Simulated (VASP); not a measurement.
Crystal: AlRu.

```
CELL_PARAMETERS angstrom
2.85071 0.00000 0.00000
0.00000 2.85071 0.00000
0.00000 0.00000 3.86603
ATOMIC_POSITIONS crystal
Al 0.50000 0.50000 0.50000
Ru 0.00000 0.00000 0.00000
```

The cell was built by a generator and needn't be a form met in nature.

- Program: VASP 6.6.1
- Task: relaxation of cell and atoms
- Functional: r2SCAN
- Potentials or basis: VASP PAW PBE potentials, release 64 (Al, Ru_pv)
- Cutoff: 600 eV
- k mesh: 9 × 9 × 7
- Occupations: methfessel-paxton, width 0.1 eV
- Spin: no spin polarisation

At the start: pressure -21.0 GPa; volume 15.71 Å³/atom.

Problem. Where does the relaxation end?

Solution. Over 13 steps the energy falls by 488.9 meV/atom and the volume is 13.26 Å³/atom (-15.6 %); space group Pm-3m (No. 221, to 0.05 Å).

The path:
| step | energy change (eV) | largest force (eV/Å) | pressure (GPa) | volume (Å³) |
| --- | --- | --- | --- | --- |
| 1 | 0.0000 | 0.0000 | -21.00 | 31.42 |
| 2 | 0.1510 | 0.0000 | 53.08 | 22.92 |
| 3 | -0.3611 | 0.0000 | 2.15 | 27.10 |
| 4 | -0.6249 | 0.0000 | 3.07 | 26.62 |
| 5 | -0.9311 | 0.0000 | 9.11 | 25.57 |
| 6 | -0.9299 | 0.0000 | 12.37 | 25.23 |
| 7 | -0.9029 | 0.0000 | -7.43 | 27.58 |
| 8 | -0.9678 | 0.0000 | 2.71 | 26.22 |
| 9 | -0.9776 | 0.0000 | 0.07 | 26.51 |
| 10 | -0.9777 | 0.0000 | -0.24 | 26.55 |
| 11 | -0.9777 | 0.0000 | -0.18 | 26.54 |
| 12 | -0.9778 | 0.0000 | 0.08 | 26.51 |
| 13 | -0.9778 | 0.0000 | 0.05 | 26.51 |

Final structure:
```
Al Ru
1.0
     2.99433    0.00000    0.00000
     0.00000    2.99433    0.00000
     0.00000    0.00000    2.95702
Al Ru
1 1
Cartesian
  1.4972 1.4972 1.4785
  2.9943 0.0000 0.0000
```

Caveat: the volume moved by over 15 % at a fixed basis, so the end points are rough; the PAW data sets were made with another functional, which shifts forces and pressure a little.

Timing: the r2SCAN cell relaxation behind this (2 atoms in its input) took 7 min (wall time) on one MPI rank of Intel Xeon 6975P-C (Granite Rapids). Launch command: `mpirun -np 1 vasp_std > vasp.out`. The host was shared with other jobs, which can slow a run.
